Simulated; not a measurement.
Level of theory: DFT PBE, scalar-relativistic, plane waves, PAW. Settings: cutoff 420 eV, Γ-centred meshes spaced at most about 0.3 Å⁻¹, and about 0.25 Å⁻¹ or finer for metals (2π included), Gaussian smearing. No spin polarisation.

Each guess is relaxed in cell and atoms at zero pressure, on a coarse mesh first where it starts far from rest and then on a converged one. The steps can't lower the symmetry of the start, but it can rise. Energies are static (0 K, no zero-point motion).

Two unrelaxed guesses for Al2BAs2:

Guess 1.

```xyz
5
Lattice="3.5334 0.0000 0.0000 0.0000 3.5334 0.0000 0.0000 0.0000 7.2523" Properties=species:S:1:pos:R:3 pbc="T T T"
Al    1.7667    0.0000    0.8312
Al    0.0000    1.7667    0.8312
B     1.7667    1.7667    1.7135
As    1.7667    0.0000    4.8164
As    0.0000    1.7667    4.8164
```

Guess 2.

```xyz
5
Lattice="3.2004 0.0000 0.0000 -1.6002 2.7717 0.0000 0.0000 0.0000 8.3677" Properties=species:S:1:pos:R:3 pbc="T T T"
Al    0.0000    1.8478    1.1799
Al    1.6002    0.9239    7.1879
B     0.0000    0.0000    0.0000
As    0.0000    1.8478    5.5813
As    1.6002    0.9239    2.7865
```

**Question.** Which guess leads to the lower structure, and by how much?

**Answer.** Guess 2 ends lower, by 146 meV/atom. Guess 1: P4mm at 18.1 Å³/atom → P4mm at 17.6 Å³/atom; Guess 2: P-3m1 at 14.8 Å³/atom → P-3m1 at 17.3 Å³/atom. Counting As or B atoms around Al (for each partner element, those within 1.25 times its shortest distance or 1.15 times the sum of covalent radii, where it is the nearest in units of that sum or under 1.3; a plus sign parts groups by distance over the sum of covalent radii), the end of guess 1 has Al 3+1 and the end of guess 2 has Al 6. End of guess 1. Conventional cell: a = 3.976 Å, c = 5.571 Å. Al is surrounded by 2 B at 2.13 Å, 1 As at 2.57 Å, 4 Al at 2.81 Å and 1 As at 3.00 Å; around B lie 4 Al at 2.13 Å and 4 As at 2.99 Å; around As lie 1 Al at 2.57 Å, 4 As at 2.81 Å, 2 B at 2.99 Å and 1 Al at 3.00 Å. End of guess 2. Conventional cell: a = 3.012 Å, c = 10.981 Å. Al is surrounded by 3 B at 2.21 Å and 3 As at 2.75 Å; B is surrounded by 6 Al at 2.21 Å; As is surrounded by 3 Al at 2.75 Å and 6 As at 3.01 Å.

Ends held by symmetry can be saddle points. Even the lowest of the cells shown lies +0.24 eV/atom against the elements. Weakly bound directions are ill-defined at this level, which has no dispersion term (P-3m1), and this can change margins and order among such cells. In P-3m1, P4mm an odd number of electrons in the primitive cell allows no gap without spin; a larger cell or a magnetic state could open one. Some candidate types were left out of the draw beforehand, so a known form may be missing.
